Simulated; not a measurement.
Method: DFT PBE, scalar-relativistic, plane waves, PAW. All cells share a 420 eV cutoff and Γ-centred k meshes spaced at most about 0.3 Å⁻¹ (about 0.25 or finer for metals, 2π included). No spin polarisation in the final relaxations.

Temperature and zero-point effects are left out. All come from trial cells, and lower structures may exist.

Question: Which of these relaxed structures of BeZn2Te3 is the lowest in energy?
A.

```cif
data_structure
_symmetry_space_group_name_H-M 'P-3m1'
_symmetry_Int_Tables_number 164
_cell_length_a 3.9690
_cell_length_b 3.9690
_cell_length_c 9.8597
_cell_angle_alpha 90.000
_cell_angle_beta 90.000
_cell_angle_gamma 120.000
_cell_volume 134.51
loop_
_atom_site_label
_atom_site_type_symbol
_atom_site_symmetry_multiplicity
_atom_site_Wyckoff_symbol
_atom_site_fract_x
_atom_site_fract_y
_atom_site_fract_z
_atom_site_occupancy
Be1 Be 1 b 0.00000 0.00000 0.50000 1
Zn1 Zn 2 d 0.66667 0.33333 0.82942 1
Te1 Te 2 d 0.33333 0.66667 0.64869 1
Te2 Te 1 a 0.00000 0.00000 0.00000 1
```

B.

```cif
data_structure
_symmetry_space_group_name_H-M 'I4/mmm'
_symmetry_Int_Tables_number 139
_cell_length_a 4.0065
_cell_length_b 4.0065
_cell_length_c 16.8525
_cell_angle_alpha 90.000
_cell_angle_beta 90.000
_cell_angle_gamma 90.000
_cell_volume 270.52
loop_
_atom_site_label
_atom_site_type_symbol
_atom_site_symmetry_multiplicity
_atom_site_Wyckoff_symbol
_atom_site_fract_x
_atom_site_fract_y
_atom_site_fract_z
_atom_site_occupancy
Be1 Be 2 b 0.50000 0.50000 0.00000 1
Zn1 Zn 4 e 0.50000 0.50000 0.33256 1
Te1 Te 2 a 0.00000 0.00000 0.00000 1
Te2 Te 4 e 0.50000 0.50000 0.15731 1
```

C.

```cif
data_structure
_symmetry_space_group_name_H-M 'P3m1'
_symmetry_Int_Tables_number 156
_cell_length_a 4.2508
_cell_length_b 4.2508
_cell_length_c 10.4336
_cell_angle_alpha 90.000
_cell_angle_beta 90.000
_cell_angle_gamma 120.000
_cell_volume 163.27
loop_
_atom_site_label
_atom_site_type_symbol
_atom_site_symmetry_multiplicity
_atom_site_Wyckoff_symbol
_atom_site_fract_x
_atom_site_fract_y
_atom_site_fract_z
_atom_site_occupancy
Be1 Be 1 b 0.33333 0.66667 0.66720 1
Zn1 Zn 1 a 0.00000 0.00000 0.99410 1
Zn2 Zn 1 c 0.66667 0.33333 0.34131 1
Te1 Te 1 b 0.33333 0.66667 0.90173 1
Te2 Te 1 c 0.66667 0.33333 0.59700 1
Te3 Te 1 a 0.00000 0.00000 0.24867 1
```

Answer: C. It has Be and Zn ordered on zinc blende sites, space group P3m1 (No. 156); the next, A, with Be and Zn ordered on rock salt sites, space group P-3m1 (No. 164), lies 0.35 eV/atom higher. Counting Te atoms around Be and Zn (those within 1.25 times the shortest such distance or 1.15 times the sum of covalent radii), the lowest has Be 4, Zn 4 and the next has Be 6, Zn 6.

The k mesh leaves some 4 meV/atom of noise in the energy of each metallic cell. Spin–orbit coupling, which can matter for Te, is left out. With atoms moved at random, P3m1 came back. Other cells relaxed within their symmetry can be saddle points. Some candidate types were left out of the draw beforehand, so a known form may be missing.

Timing: 3 of the runs behind this (PBE cell relaxation; inputs of 6 atoms) took 34 s to 3.5 min of wall time each, on one thread of Intel Xeon 6975P-C (Granite Rapids). Launch command: `dft run input.yaml --threads 1 --pin off --max-ram 2560MiB --backend cpu --events-out ev --progress --plain --runs-dir out`. The hosts were shared, and the program was a development build.
